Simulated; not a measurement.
All numbers below come from DFT PBE, scalar-relativistic, plane waves, PAW. Settings: cutoff 420 eV, Γ-centred meshes spaced at most about 0.3 Å⁻¹, and about 0.25 Å⁻¹ or finer for metals (2π included), Gaussian smearing. No spin polarisation.

These are static total energies at zero pressure.

Question: Which of these relaxed structures of MgBe2Te3 is the lowest in energy?
A. Space group P4mm (No. 99), tetragonal, a = 3.770 Å, c = 11.462 Å. Around Mg lie 5 Te at 2.82–2.95 Å; Be on its first site is surrounded by 1 Te at 2.42 Å and 4 Te at 2.74 Å; around Be on its second site lie 1 Te at 2.50 Å and 4 Te at 2.72 Å; Te on its first site has 1 Be at 2.42 Å and 4 Be at 2.72 Å; 2 more sites not described.
B. Space group Cm (No. 8), monoclinic, a = 19.487 Å, b = 4.107 Å, c = 8.033 Å, β = 101.9°. Mg on its first site is surrounded by 5 Te at 2.84–3.01 Å; Mg on its second site is surrounded by 5 Te at 2.84–3.02 Å; Be on its first site is surrounded by 4 Te at 2.42–2.50 Å; Te on its first site has 2 Be at 2.42–2.44 Å and 2 Mg at 2.87 Å; 8 more sites not described.

Answer: B. The other, A, lies 0.36 eV/atom higher. Counting Te atoms around Be and Mg (those within 1.25 times the shortest such distance or 1.15 times the sum of covalent radii; a plus sign parts nearer from farther groups; a slash parts the counts of unlike sites): B has Mg 5, Be 3/4; A has Mg 5, Be 1+4/5. Origin: A, invented; B, invented, then shaken at random and relaxed again.

Weakly bound directions are ill-defined at this level, which has no dispersion term (P4mm), and this can change margins and order among such cells. Spin–orbit coupling, which can matter for Te, is left out. Cells relaxed within their symmetry can be saddle points. Some structure types and database cells were kept out of the candidates from the start, so a known form may be missing.
